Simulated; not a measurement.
# EuSi (P4/mmm, relaxed from a CsCl start): a single-point run

Aim: a sound single-point run of EuSi (P4/mmm, relaxed from a CsCl start). The structure is shown as the input types it.

Computed with an electronic-structure code (DFT PBE, scalar-relativistic, plane waves, PAW, unless a step's input says otherwise).

2 further runs of the same task are left out: 1 that didn't finish, 1 set aside as unsound or not needed. Runs told in other sessions of the task aren't counted.

### 1 The starting structure

The structure is tetragonal, space group P4/mmm (No. 123). Conventional cell: a = 3.372 Å, b = 3.372 Å, c = 4.136 Å, α = 90.00°, β = 90.00°, γ = 90.00°. Eu (site symmetry 4/mmm) has 8 Si at 3.16 Å and 4 Eu at 3.37 Å in its first shell of neighbours. Si (site symmetry 4/mmm) has 8 Eu at 3.16 Å in its first shell of neighbours.

Coordinates:

```cif
data_structure
_symmetry_space_group_name_H-M 'P 1'
_symmetry_Int_Tables_number 1
_cell_length_a 3.3722
_cell_length_b 3.3722
_cell_length_c 8.2712
_cell_angle_alpha 90.000
_cell_angle_beta 90.000
_cell_angle_gamma 90.000
_cell_volume 94.06
loop_
_atom_site_label
_atom_site_type_symbol
_atom_site_fract_x
_atom_site_fract_y
_atom_site_fract_z
_atom_site_occupancy
Eu1 Eu 0.00000 0.00000 0.00000 1
Si1 Si 0.50000 0.50000 0.25000 1
Eu2 Eu 0.00000 0.00000 0.50000 1
Si2 Si 0.50000 0.50000 0.75000 1
```

### 2 The calculation

File input.yaml:

```yaml
crystal:
  lattice:
    - [3.3721736271, 0.0, 0.0]
    - [0.0, 3.3721736271, 0.0]
    - [0.0, 0.0, 8.2711515893]
  atoms:
    - { symbol: Eu, position: [0.0, 0.0, 0.0], spin: 7.0 }
    - { symbol: Si, position: [0.5, 0.5, 0.2500025414] }
    - { symbol: Eu, position: [0.0, 0.0, 0.5], spin: -7.0 }
    - { symbol: Si, position: [0.5, 0.5, 0.7499974586] }
basis:
  ecutwfc: 420
  ecutrho_ratio: 4
kpoints:
  mp_grid: { grid: [10, 10, 5] }
hamiltonian:
  xc: pbe
scf:
  occupations: { method: gaussian, width: 0.05 }
  max_iter: 80
output:
  forces: true
  stress: true
magnetization:
  spin_polarized: true
  initial_magnetization: 15
```

Run with:

```console
$ dft run input.yaml --threads 2 --pin off --max-ram 2662MiB --backend cpu --events-out ev --progress --plain --runs-dir out
```

**Question.** How will this run end, and is anything wrong with its input?

The program finished normally, with warnings (given moment on shells). Its log warns: «where an SCF of this run starts from atoms to list the orders of its open shells, Si (sites 1, 3, from 0) starts with 2.00 μB on its 3p shell ...»

In the input, magnetization.initial_magnetization is 15. A typed moment is only a start; here the run ends at the energy of the run without it (within 1 meV an atom), so the result stands.

No remedy is needed.

Run times: of two timed runs behind this (inputs of 4 atoms), the shorter took 24 s of wall time and the longer 64 s, on 2 threads of Arm Neoverse V2. The hosts were shared, so the times are rough. The program was a development build.
